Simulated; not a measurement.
## A plane-wave run on Cs2PdI2Br4

input.yaml

```yaml
crystal:
  lattice:
    - [-4.200193, 4.200193, 4.635602]
    - [4.200193, -4.200193, 4.635602]
    - [4.200193, 4.200193, -4.635602]
  atoms:
    - { symbol: I, position: [0.34743, 0.34743, 0.0] }
    - { symbol: I, position: [0.65257, 0.65257, 0.0] }
    - { symbol: Br, position: [0.1997, 0.1997, 0.3994] }
    - { symbol: Br, position: [0.1997, 0.8003, 0.0] }
    - { symbol: Br, position: [0.8003, 0.8003, 0.6006] }
    - { symbol: Br, position: [0.8003, 0.1997, 0.0] }
    - { symbol: Cs, position: [0.75, 0.25, 0.5] }
    - { symbol: Cs, position: [0.25, 0.75, 0.5] }
    - { symbol: Pd, position: [0.0, 0.0, 0.0] }
  symmetry: { tolerance: 0.0003 }
kpoints:
  mp_grid: { grid: [6, 6, 6], shift: [0, 0, 0] }
  band_path:
    path:
      - [0.0, 0.0, 0.0]
      - [0.0, 0.0, 0.5]
      - [0.25, 0.25, 0.25]
      - [0.0, 0.5, 0.0]
      - [0.0, 0.0, 0.0]
      - [0.5, 0.5, -0.5]
      - [0.45524199, 0.54475801, -0.45524199]
      - [-0.45524199, 0.45524199, 0.45524199]
      - [0.0, 0.0, 0.0]
      - [0.0, 0.0, 0.5]
      - [-0.41048398, 0.41048398, 0.5]
    npoints: 7
magnetization:
  spin_polarized: false
scf:
  occupations: { method: fermi_dirac }
  lower_state_search: "off"
  max_iter: 200
hamiltonian:
  pseudopotentials: { kind: paw }
  xc: r2scan
basis:
  ecutwfc: 500
  fft_grid_basis: typed
output:
  forces: true
  stress: true
  eigenvalues: true
  bader: true
  populations: true
  elf: true
  write_potential: true
  volumetric_format: npy
  dos:
    e_range: [-12, 8]
    de: 0.05
    projected: { site_lists: { Br: [Br], Cs: [Cs], I: [I], Pd: [Pd] } }
checkpoint:
  read: saved_state
```

Run as

```sh
dft run input.yaml --threads 1 --pin off --max-ram 2560MiB --backend cpu --events-out ev --progress --plain --runs-dir out
```

The saved state is an earlier solution for the same cell, perhaps on another mesh. 

Excerpt of what it printed:

```
Free energy (F): -44594.9200 eV
Harris-Foulkes:  -44594.9200 eV  (|F-HF|=1.14e-8)
Internal energy: -44594.9166 eV  (E = F + TS)
E sigma→0 (E₀):  -44594.9183 eV
Entropy (-TS):   -0.0034 eV (-0.374 meV/atom)
Fermi energy:    4.5603 eV
--- Per-component energies (eV) ---
  E_band       = -1413.3312
  E_kinetic    = 1715.3224
  E_local      = -10282.8291  (includes V_loc(G=0)·N_el)
  E_nonlocal   = 373.0329
  E_hartree    = 4619.2640
  E_xc         = -1731.8081
  E_vxc        = -1247.4428  (∫ρ·V_xc dr)
  E_paw        = -32714.2572  (= ΣΔE_a)
  E_vpaw       = -1279.8160  (= ΣTr[D̂ρ^β])
  E_aug_tail   = 0.0000  (compensation charges beyond the density's cutoff)
  E_vtau       = 69.8755  (kinetic-family band-sum trace: ∫τ·v_τ [+ j·A + Jᵃ·Aᵃ] dr)
  E_ewald      = -6572.8027
  E_core_change = -0.8390  (= ΣΔE_core)
  E_smearing   = -0.0034  (= −TS)
--- Forces (eV/Å), atoms counted from 1 ---
  atom   1  I      0.0000     0.0000    -0.0671
  atom   2  I      0.0000     0.0000     0.0671
  atom   3  Br     0.7125     0.7125     0.0000
  atom   4  Br    -0.7125     0.7125     0.0000
  atom   5  Br    -0.7125    -0.7125     0.0000
  atom   6  Br     0.7125    -0.7125     0.0000
  atom   7  Cs     0.0000     0.0000     0.0000
  atom   8  Cs     0.0000     0.0000     0.0000
  atom   9  Pd     0.0000     0.0000     0.0000
--- Stress (GPa, compression-positive) ---
        2.7025       0.0000       0.0000
        0.0000       2.7025       0.0000
        0.0000       0.0000      -0.4955
  P = ⅓ Tr σ = 1.6365 GPa (16.365 kbar)
--- Löwdin populations: 9 sites ---
  site symbol       q [e]
     0      I     17.0491
     1      I     17.0491
     2     Br      7.4761
     3     Br      7.4761
     4     Br      7.4761
     5     Br      7.4761
     6     Cs      8.2937
     7     Cs      8.2937
     8     Pd     16.9993
  spilling = 0.0042 (of n_electrons = 98.0000)
--- Bader charges: 9 sites ---
  site symbol  charge [e]  shift [e]
     0      I     -0.1007     0.0000
     1      I     -0.1007     0.0000
     2     Br     -0.4922     0.0026
     3     Br     -0.4922     0.0026
     4     Br     -0.4922     0.0026
     5     Br     -0.4922     0.0026
     6     Cs      0.8583     0.0000
     7     Cs      0.8583     0.0000
     8     Pd      0.4535     0.0103
```

Total energies depend on the potentials used, so only differences within one code and one set of settings carry meaning.

Origin: a known structure type with other elements, at an estimated volume, so it need not be a known compound.

Cost: 3.2 min on 1 thread of Intel(R) Xeon(R) Platinum 8488C (Sapphire Rapids), on a shared host, peak memory 1.9 GiB (start from a saved density).
